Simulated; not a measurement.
Structure search for Dy3Be2Se

The calculation used DFT PBE, scalar-relativistic, plane waves, PAW, and for the lanthanide a 4f-in-core norm-conserving potential. All cells share a 630 eV cutoff and Γ-centred k meshes spaced at most about 0.3 Å⁻¹ (about 0.25 or finer for metals, 2π included). No spin polarisation.

Formation energies are uncorrected and refer to the elements' standard structures at the same level.

These are static total energies at zero pressure. Only the structures computed here compete, so a lower one can exist. The reference form of Se is held partly by dispersion forces, which this level lacks.

Invented guesses were relaxed alike, and ends that match in structure were merged. ΔE counts from the first row. Coordination counts Be or Dy atoms around Se (for each partner element, those within 1.25 times its shortest distance or 1.15 times the sum of covalent radii, where it is the nearest in units of that sum or under 1.3; the shortest distance is added where it exceeds 1.18 times the sum of covalent radii). The ends were matched against large subsets of the Crystallography Open Database and the Materials Project, so a missing match doesn't prove that a structure is unreported.

| # | reached from | type and space group | atoms | Å³/atom | coordination | ΔE (meV/atom) | gap on mesh (eV) | in databases |
| --- | --- | --- | --- | --- | --- | --- | --- | --- |
| 1 | Al3Ni2Pt type (P4/mmm) | P4/mmm (No. 123) | 6 | 20.6 | Se 8 | 0 | 0.00 | no match |
| 2 | random cell | P6/mmm (No. 191) | 6 | 20.9 | Se 8 | 321 | 0.00 | no match |
| 3 | EuAl3Ag2 type (P6/mmm) | P6/mmm (No. 191) | 6 | 25.2 | Se 12 from 3.9 Å | 782 | 0.00 | no match |

The lowest: Space group P4/mmm (No. 123), tetragonal, a = 3.493 Å, c = 10.125 Å. Dy on a site of symmetry 4mm has 4 Se at 3.05 Å, 4 Be at 3.05 Å, 1 Dy at 3.27 Å and 5 Dy at 3.49–3.58 Å; Dy on a site of symmetry 4/mmm has 8 Be at 2.88 Å, 2 Dy at 3.27 Å and 4 Dy at 3.49 Å; Be is surrounded by 4 Dy at 2.88 Å, 1 Be at 2.96 Å, 4 Dy at 3.05 Å, 4 Be at 3.49 Å and 1 Se at 3.58 Å; around Se lie 8 Dy at 3.05 Å, 4 Se at 3.49 Å and 2 Be at 3.58 Å. Its energy over the elements is −0.41 eV/atom. It lies below the elements, which doesn't yet make it stable against other compounds or structures. An observed structure of this formula, if there is one, may be missing.

Space group P4/mmm (No. 123). a = 3.493 Å, b = 3.493 Å, c = 10.125 Å, α = 90.00°, β = 90.00°, γ = 90.00°
| atom | site | symmetry | x | y | z |
| --- | --- | --- | --- | --- | --- |
| Dy | 2h | 4mm | 0.5000 | 0.5000 | 0.1770 |
| Dy | 1d | 4/mmm | 0.5000 | 0.5000 | 0.5000 |
| Be | 2g | 4mm | 0.0000 | 0.0000 | 0.3540 |
| Se | 1a | 4/mmm | 0.0000 | 0.0000 | 0.0000 |

The second: Space group P6/mmm (No. 191), hexagonal, a = 5.053 Å, c = 5.658 Å. Around Dy on a site of symmetry -6m2 lie 2 Be at 2.83 Å, 3 Dy at 2.92 Å, 3 Se at 2.92 Å, 6 Be at 4.06 Å and 6 Dy at 4.06 Å; around Dy on a site of symmetry 6/mmm lie 2 Se at 2.83 Å, 6 Be at 2.92 Å and 12 Dy at 4.06 Å; around Be lie 5 Dy at 2.83–2.92 Å and 3 Be at 2.92 Å; Se is surrounded by 8 Dy at 2.83–2.92 Å. Counting Be or Dy atoms around Se, the first and the second both have Se 8. Cells relaxed within their symmetry can be saddle points. Some structure types and database cells were kept out of the candidates from the start, so a known form may be missing.

The lanthanide is trivalent by construction, without f bands, f moments or other valences. The reference runs of the other elements, and any phases without the lanthanide, used 420 eV, which shifts energies against them by under 10 meV/atom. The lanthanide's reference is the lowest of its hcp, dhcp and fcc cells.
